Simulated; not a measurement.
Theory: DFT PBE, scalar-relativistic, plane waves, PAW. Settings: cutoff 420 eV, Γ-centred meshes spaced at most about 0.3 Å⁻¹, and about 0.25 Å⁻¹ or finer for metals (2π included), Gaussian smearing. No spin polarisation.

All energies are static (0 K, no zero-point motion).

Question: Order these relaxed structures of Al₄Ni₃Pd by energy, lowest first, with the energy over the lowest of them.
A.

```xyz
8
Lattice="-2.9469 2.9469 2.9469 2.9469 -2.9469 2.9469 2.9469 2.9469 -2.9469" Properties=species:S:1:pos:R:3 pbc="T T T"
Al   -1.4734    1.4734    1.4734
Al    1.4734    1.4734   -1.4734
Al    1.4734    1.4734    1.4734
Al    1.4734   -1.4734    1.4734
Ni    2.9469    0.0000    0.0000
Ni    0.0000    0.0000    2.9469
Ni    0.0000    2.9469    0.0000
Pd    0.0000    0.0000    0.0000
```

B.

```xyz
8
Lattice="2.9257 0.0000 0.0000 0.0000 2.9257 0.0000 0.0000 0.0000 11.8975" Properties=species:S:1:pos:R:3 pbc="T T T"
Al    0.0000    0.0000   10.2291
Al    0.0000    0.0000    1.6684
Al    0.0000    0.0000    4.5199
Al    0.0000    0.0000    7.3776
Ni    1.4628    1.4628    3.0964
Ni    1.4628    1.4628    5.9487
Ni    1.4628    1.4628    8.8011
Pd    1.4628    1.4628    0.0000
```

Answer: B (0 meV/atom), A (25 meV/atom). Forms: B P4/mmm; A Im-3m. Counting all near atoms (those within 1.25 times the shortest distance at each site; a plus sign parts nearer from farther groups; a slash parts the counts of unlike sites): B has Al 13/8+6, Ni 8+6, Pd 8+6; A has Al 8+6, Ni 8+6, Pd 8+6. Both come from invented guesses.

The k mesh leaves some 4 meV/atom of noise in the energy of each metallic cell. Cells relaxed within their symmetry can be saddle points. Some types were kept out of the candidates beforehand, so the set may lack a known form.
